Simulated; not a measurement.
**Is this Rb3Sb structure a true minimum?**

The structure comes from a generated guess, relaxed at this level; another structure or a mixture of phases may lie lower.

The calculation used DFT PBE, scalar-relativistic, plane waves, PAW. Settings: cutoff 420 eV, Γ-centred mesh 8×8×8 on the computed 4-atom cell, Gaussian smearing of 0.10 eV; no spin polarisation.

The cell below (4 atoms, space group Pm-3m (No. 221)) is relaxed within its symmetry.

```
CELL_PARAMETERS angstrom
5.75241 0.00000 0.00000
0.00000 5.75241 0.00000
0.00000 0.00000 5.75241
ATOMIC_POSITIONS crystal
Rb 0.50000 0.50000 0.00000
Rb 0.50000 0.00000 0.50000
Rb 0.00000 0.50000 0.50000
Sb 0.00000 0.00000 0.00000
```

For the test a repeat of it with 8 atoms (edges 5.75, 5.75, 11.50 Å) was strained at random (σ = 1.5 % a component), the atoms were moved at random (σ = 0.10 Å), and all was relaxed again on a coarse 4×4×2 mesh (in the run’s order of axes) with 0.20 eV smearing, with no symmetry imposed.

These runs have no spin–orbit coupling, which can matter for Sb.

Task: Is the structure stable against such a distortion?

Result: It returns, within 1 meV/atom of the unmoved cell on that mesh and with the same symmetry when read at 0.1 Å (P1 at 0.01 Å, so small strains and shifts remain). So it is stable against the distortions that fit this cell and that this random move excites. Modes that don't fit the cell aren't tested.

Wall times, where recorded: PBE single point (8 atoms), 11 s; PBE cell relaxation (2 runs, 4 to 8 atoms), 31 s to 2.5 min each. They ran on one thread of Arm Neoverse V2. Launch command: `dft run input.yaml --threads 1 --pin off --max-ram 2048MiB --backend cpu --events-out ev --progress --plain --runs-dir out`. Each time covers all that its run computed. The hosts were shared with other jobs. The program was a development build.
